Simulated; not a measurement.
# ZrSe2: the band gap up the ladder of functionals

An exercise on one series of results from a longer session: the logs are not shown, and one member is left open.

Program: an electronic-structure code. PAW datasets, plane waves. Spin-unpolarised throughout. Whether this structure exists isn't addressed.

### Starting point

The cell was relaxed beforehand with r2SCAN.

In-plane lattice: a = 3.811 Å, b = 3.811 Å, γ = 120.0°; thickness between the outer nuclei 3.12 Å. Around Zr lie 6 Se at 2.70 Å; around Se lie 3 Zr at 2.70 Å.

As a file:

```
Zr Se
1.0
     3.81129    0.00000    0.00000
    -1.90565    3.30068    0.00000
     0.00000    0.00000   30.81404
Zr Se
1 2
Direct
  0.00000 0.00000 0.29207
  0.33333 0.66667 0.34270
  0.66667 0.33333 0.24145
```
Periodic in the plane only; c spans the vacuum.

The first run:

input.yaml

```yaml
crystal:
  lattice:
    - [3.8112945803, 0.0, 0.0]
    - [-1.9056472902, 3.3006779279, 0.0]
    - [0.0, 0.0, 30.8140443112]
  atoms:
    - { symbol: Zr, position: [0.0, 0.0, 0.2920746108] }
    - { symbol: Se, position: [0.3333333333, 0.6666666667, 0.3427021403] }
    - { symbol: Se, position: [0.6666666667, 0.3333333333, 0.2414470813] }
  periodic: [true, true, false]
kpoints:
  mp_grid: { grid: [12, 12, 1] }
  band_path:
    path:
      - [0, 0, 0]
      - [0.5, 0, 0]
      - [0.3333333333333, 0.3333333333333, 0]
      - [0, 0, 0]
    npoints: 10
hamiltonian:
  xc: pbe
scf:
  occupations: { method: fermi_dirac, width: 0.02 }
  n_extra_bands: 4
output:
  forces: true
  stress: true
  eigenvalues: true
```

The run is started by

```sh
$ dft run input.yaml --threads 2 --pin off --max-ram 18432MiB --backend cpu --events-out ev --progress --plain --runs-dir out
```

Among the steps run: Band structure with PBE; Single point with r2SCAN; HSE06; PBE+SOC at the same geometry; PBE0 at the same geometry; LDA at the same geometry; HSE06+SOC at the same geometry; Single point with r2SCANh; LC-ωPBE.

One table of the session follows, with a row left open; its other results are not shown here.

| level | gap (eV) |
| --- | --- |
| PBE | 0.58 |
| r2SCAN | 0.90 |
| HSE06 | 1.26 |
| PBE+SOC | 0.43 |
| PBE0 | 1.90 |
| LDA | 0.51 |
| HSE06+SOC | 1.08 |
| r2SCANh | ? |
| LC-ωPBE | 5.59 |

**Question.** Estimate the row for r2SCANh.

The run gave: gap (eV): 1.38. In the column «gap (eV)» it lies between HSE06 (1.26) and PBE0 (1.90).

Meshes: PBE 12×12×1, r2SCAN 12×12×1, HSE06 6×6×1, PBE+SOC 12×12×1, PBE0 6×6×1, LDA 12×12×1, HSE06+SOC 6×6×1, r2SCANh 6×6×1, LC-ωPBE 6×6×1.

The gap runs from 0.43 eV (PBE+SOC) to 5.59 eV (LC-ωPBE). PBE reaches 47 % of the HSE06 value, and r2SCAN 72 %. PBE0 lies 0.65 eV above HSE06, which differs from it by screening the long-range exchange.

Caveats from the session: Warnings in the runs' records: stress scf threshold loose, stress exchange threshold loose, xc potential rough in thin density.

Run times: 9 timed runs behind this (inputs of 3 atoms) needed 4.7 s to 1.7 min of wall time each (median 42 s), on 2 threads of AMD EPYC 7R13 (Zen 3), plus one NVIDIA H100 GPU for 6 of the runs. Among them: LDA single point, 4.7 s on 2 threads; PBE band structure, 5.9 s on 2 threads; r2SCAN single point, 12 s on 2 threads; LC-wPBE single point, 54 s on one NVIDIA H100 GPU, with 2 threads; PBE0 single point, 55 s on one NVIDIA H100 GPU, with 2 threads; HSE06 single point, 57 s on one NVIDIA H100 GPU, with 2 threads. Each time covers all that its run computed. The hosts were shared, so the times are rough. The program was a development build.
